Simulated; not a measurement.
A trial structure of GeSe5 was built thus: random cell by space group and Wyckoff sites (R3m, No. 160). Its size is a rough estimate.

```xyz
6
Lattice="3.4057 1.9663 4.7125 -3.4057 1.9663 4.7125 0.0000 -3.9326 4.7125" Properties=species:S:1:pos:R:3 pbc="T T T"
Ge    0.0000    0.0000    9.2599
Se    1.4703   -0.8489    5.2497
Se    0.0000    1.6977    5.2497
Se   -1.4703   -0.8489    5.2497
Se    0.0000    0.0000    2.6974
Se    0.0000    0.0000   11.9374
```

Computed with DFT PBE, scalar-relativistic, plane waves, PAW. Cutoff 420 eV, Gaussian smearing, Γ-centred meshes. Cell and atoms relax first on a coarse mesh, the cell is then made exact in the group found at 0.06 to 0.08 Å, and last on a converged mesh; the steps can't lower the symmetry of their start. No spin polarisation.

A guess keeps its type if space group and coordination stay and the shape of the cell changes little (axis ratios within about 15 %, angles within 6°); the volume may change.

Question: Does it keep its structure type, or change into something else?

Answer: It doesn't keep its type. The symmetry goes from R3m (No. 160) to R-3m (No. 166). The volume per atom shrinks by 19.8 %, from 31.6 to 25.3 Å³. The shortest distance goes from 2.34 Å (Ge–Se) to 2.61 Å (Se–Se). Counting neighbours within 15 % of an atom's shortest distance, the start has Ge 4, Se 1/3/4 and the end Ge 6, Se 3/4. In detail, at the end Ge has 6 Se at 2.69 Å and 2 Se at 3.33 Å; Se on a site of symmetry 2/m has 2 Se at 2.61 Å and 2 Ge at 2.69 Å; around Se on a site of symmetry 3m lie 3 Se at 2.61 Å.

```yaml
crystal:
  lattice:
    - [3.56773, 2.05983, 3.44501]
    - [-3.56773, 2.05983, 3.44501]
    - [0.00000, -4.11965, 3.44501]
  atoms:
    - { symbol: Ge, position: [0.50000, 0.50000, 0.50000] }
    - { symbol: Se, position: [0.50000, 0.00000, 0.50000] }
    - { symbol: Se, position: [0.50000, 0.50000, 0.00000] }
    - { symbol: Se, position: [0.00000, 0.50000, 0.50000] }
    - { symbol: Se, position: [0.17798, 0.17798, 0.17798] }
    - { symbol: Se, position: [0.82202, 0.82202, 0.82202] }
```

The zero of energy is the elements' standard structures at the same level; no fitted shifts are applied.

Question: At what energy does it end?

Answer: +0.12 eV/atom. It can't be a ground state, since the elements alone are lower.

The last run used a 6×6×6 mesh for its 6-atom cell and Gaussian smearing of 0.10 eV. The reference form of Se is held partly by dispersion forces, which this level lacks. A structure relaxed within its symmetry needn't be a true minimum. Another cell of the same search, in P2, lies 154 meV/atom lower, so this cell isn't the stable form at this level.

In counts of neighbours, a slash parts the counts of unlike sites.

Timing: 3 of the runs behind this (PBE cell relaxation; inputs of 6 atoms) took 75 s to 2.3 min of wall time each, on 1 to 4 threads of Intel Xeon Platinum 8259CL (Skylake/Cascade Lake). Launch command of the longest: `dft run input.yaml --threads 1 --pin off --max-ram 2560MiB --backend cpu --events-out ev --progress --plain --runs-dir out`. The hosts were shared with other jobs. The program was a development build.
